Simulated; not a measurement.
Level of theory: DFT PBE, scalar-relativistic, plane waves, PAW. All cells share a 420 eV cutoff and Γ-centred k meshes spaced about 0.3 Å⁻¹ or finer (0.25 for metals, 2π included). No spin polarisation.

These are static total energies at zero pressure.

Two forms of BiO₄ were relaxed alike.

A.

Space group P-3m1 (No. 164). a = 3.536 Å, b = 3.536 Å, c = 9.854 Å, α = 90.00°, β = 90.00°, γ = 120.00°
| atom | site | symmetry | x | y | z |
| --- | --- | --- | --- | --- | --- |
| Bi | 1a | -3m. | 0.0000 | 0.0000 | 0.0000 |
| O | 2c | 3m. | 0.0000 | 0.0000 | 0.4382 |
| O | 2d | 3m. | 0.6667 | 0.3333 | 0.8973 |

B.

Space group I4/mmm (No. 139). a = 4.262 Å, b = 4.262 Å, c = 7.739 Å, α = 90.00°, β = 90.00°, γ = 90.00°
| atom | site | symmetry | x | y | z |
| --- | --- | --- | --- | --- | --- |
| Bi | 2a | 4/mmm | 0.0000 | 0.0000 | 0.0000 |
| O | 8g | 2mm. | 0.0000 | 0.5000 | 0.3392 |

**Question.** Which form is favoured at zero pressure, and by what margin per atom?

**Answer.** B is lower, by 36 meV/atom. A has space group P-3m1 (No. 164), 21.3 Å³/atom and no gap on its mesh; B has space group I4/mmm (No. 139), 14.1 Å³/atom and no gap. Counting O atoms around Bi (those within 1.25 times the shortest such distance or 1.15 times the sum of covalent radii, 1.27 where that leaves under three), A has Bi 6 and B has Bi 8. A and B both hold O–O pairs. Both come from trial cells of a structure search.

Weakly bound directions are ill-defined at this level, which has no dispersion term (P-3m1), and this can change margins and order among such cells. These runs have no spin–orbit coupling, which can matter for Bi. In P-3m1, I4/mmm an odd number of electrons in the primitive cell allows no gap without spin; a larger cell or a magnetic state could open one. A magnetic state wasn't ruled out in cells without spin, among them P-3m1, I4/mmm. With atoms moved at random, B came back. A had no clear such test and can be a saddle point.

Wall times, where recorded: PBE cell relaxation (2 runs, 5 atoms), 9.8 to 36 s each on one thread; PBE phonon run, 3.5 min on 3 threads. They ran on Intel Xeon 6975P-C (Granite Rapids). Launch command of the longest: `dft run input.yaml --threads 3 --pin off --max-ram 7680MiB --backend cpu --events-out ev --progress --plain --runs-dir out`. Each time covers all that its run computed. The hosts were shared, so the times are rough. The program was a development build.
